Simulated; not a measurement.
Input

```yaml
crystal:
  lattice:
    - [2.4789035963, 0.0, 0.0]
    - [-1.2394517982, 2.1467934879, 0.0]
    - [0.0, 0.0, 3.9204861124]
  atoms:
    - { symbol: Fe, position: [0.3333333333, 0.6666666667, 0.25] }
    - { symbol: Fe, position: [0.6666666667, 0.3333333333, 0.75] }
hamiltonian:
  xc: rpbe
  pseudopotentials:
    kind: paw
    paw:
      Fe: "pseudopotentials/Fe.paw"
basis:
  ecutwfc: 420
  fft_grid_basis: typed
kpoints:
  mp_grid: { grid: [24, 24, 13], shift: [0, 0, 0] }
magnetization:
  spin_polarized: false
scf:
  occupations: { method: fermi_dirac, width: 0.1 }
```

and its output:

```
Engine: dft, x86_64-unknown-linux-gnu
Pseudopotentials: kind: paw
Pseudopotential: Fe, paw, valence charge 16, recommended cutoff 420 eV (normal) 
Functional definition: RPBE
  parameter kappa = 0.804
  parameter beta = 0.06672455060314922
  exchange = rpbe_x(kappa = kappa, mu = beta*pi^2/3)
  correlation = pbe_c(beta = beta)
Crystal: 2 atoms, lattice volume = 20.864 Å³
Basis set: ecut = 420 eV, 391 PW (Γ)
Bands: 20, of which v1, the nominal top of the filled ones, is band 16 counted from 1 (15 counted from 0)
Symmetry: 24 space group operations
Space group: P63/mmc (ITA 194), of the structure as read, at distance tolerance 2.8e-5 Å
k-points: 427 of 7488
Non-local potential: Fe, projectors of the file, l = 0: 3, l = 1: 2, l = 2: 3, l = 3: 1
PAW form: soft (Blöchl's): semilocal exchange-correlation on the pseudo side does not see the compensation charge
PAW frozen core: Fe, regenerated for the run's functional, and the local potential with it (the file was generated under x = pbe(κ = 0.804, μ = 0.2195149727645171), c = pbe(β = 0.06672455060314922))
PAW one-centre angular grid: Fe, 590 points (default); XC on 64 Gauss nodes
Initial density: superposition of atomic densities (neutral atoms: chi_scale 0, normalization atom), corrected by the library's trained network
Initial wavefunctions: pseudopotential atomic-orbital guess
Functional: x = rpbe, c = pbe(β = 0.06672455060314922)
SCF iter   1: F=—  HF=-8970.266225 eV  |F-HF|=—  |Δ(HF+E_count)|=         —  Δρ=5.42e-3  dr2=1.99e-3  ethr=1.77e-3  ⟨swp⟩=4.9  Hψ=69674  notcnv=0  defer=242
automatic band count: the SCF goes on with 24 bands, as 20 were too few: the levels above may hold too much charge
SCF iter   2: F=—  HF=-8970.266855 eV  |F-HF|=—  |Δ(HF+E_count)|=   6.30e-4  Δρ=2.93e-3  dr2=5.33e-4  ethr=6.22e-6  ⟨swp⟩=2.4  Hψ=19069  notcnv=0  defer=287
SCF iter   3: F=—  HF=-8970.267168 eV  |F-HF|=—  |Δ(HF+E_count)|=   3.13e-4  Δρ=2.74e-4  dr2=5.11e-6  ethr=1.67e-6  ⟨swp⟩=2.1  Hψ=13453  notcnv=0  defer=287
SCF iter   4: F=—  HF=-8970.267168 eV  |F-HF|=—  |Δ(HF+E_count)|=   6.09e-7  Δρ=2.98e-5  dr2=5.26e-8  ethr=1.60e-8  ⟨swp⟩=2.0  Hψ=14886  notcnv=0  defer=287
iter 5 did not close the SCF: its close was put off for the readings that it lacked (scf_convergence_deferred on its scf_iter line)
SCF iter   5: F=-8970.267168 eV  HF=-8970.267168 eV  |F-HF|=1.10e-8  |Δ(HF+E_count)|=   4.26e-9  Δρ=1.39e-5  dr2=1.95e-8  ethr=1.64e-10  ⟨swp⟩=2.4  Hψ=16060  notcnv=0  defer=287
SCF iter   6: F=-8970.267168 eV  HF=-8970.267168 eV  |F-HF|=1.63e-9  |Δ(HF+E_count)|=   2.48e-9  Δρ=5.87e-6  dr2=2.14e-9  ethr=6.08e-11  ⟨swp⟩=1.0  Hψ=25147  notcnv=0
SCF 1 converged in 6 iterations: F = -8970.267168 eV  dr2 = 2.14e-9
SCF converged after 6 iterations
Free energy (F): -8970.267168 eV
Harris-Foulkes:  -8970.267168 eV  (|F-HF|=1.63e-9)
Internal energy: -8970.178843 eV  (E = F + TS)
E sigma→0 (E₀):  -8970.223006 eV
Entropy (-TS):   -0.088325 eV (-44.162 meV/atom)
Fermi energy:    20.628584 eV
--- Per-component energies (eV) ---
  E_band       = -367.554331
  E_kinetic    = 708.377985
  E_local      = -3908.153980  (includes V_loc(G=0)·N_el)
  E_nonlocal   = 425.292667
  E_hartree    = 1651.473694
  E_xc         = -238.656821
  E_vxc        = -307.168993  (∫ρ·V_xc dr)
  E_paw        = -2736.561779  (= ΣΔE_a)
  E_vpaw       = -588.853193  (= ΣTr[D̂ρ^β])
  E_aug_tail   = 0.001955  (compensation charges beyond the density's cutoff)
  E_ewald      = -4871.856326
  E_core_change = -0.096238  (= ΣΔE_core)
  E_smearing   = -0.088325  (= −TS)
  E_closure    = -0.000000  (closes the sum)
  Σ components = -8970.267168   (vs F -8970.267168, Δ=0.00e0)
```

Launched by

```sh
dft run input.yaml --threads 2 --pin off --max-ram 5120MiB --backend cpu --events-out ev --progress --plain --runs-dir out
```

On 2 threads of Intel(R) Xeon(R) Platinum 8259CL CPU @ 2.50GHz (Skylake/Cascade Lake) (shared host) this took about 5.5 s of wall time and 10 s of CPU time.
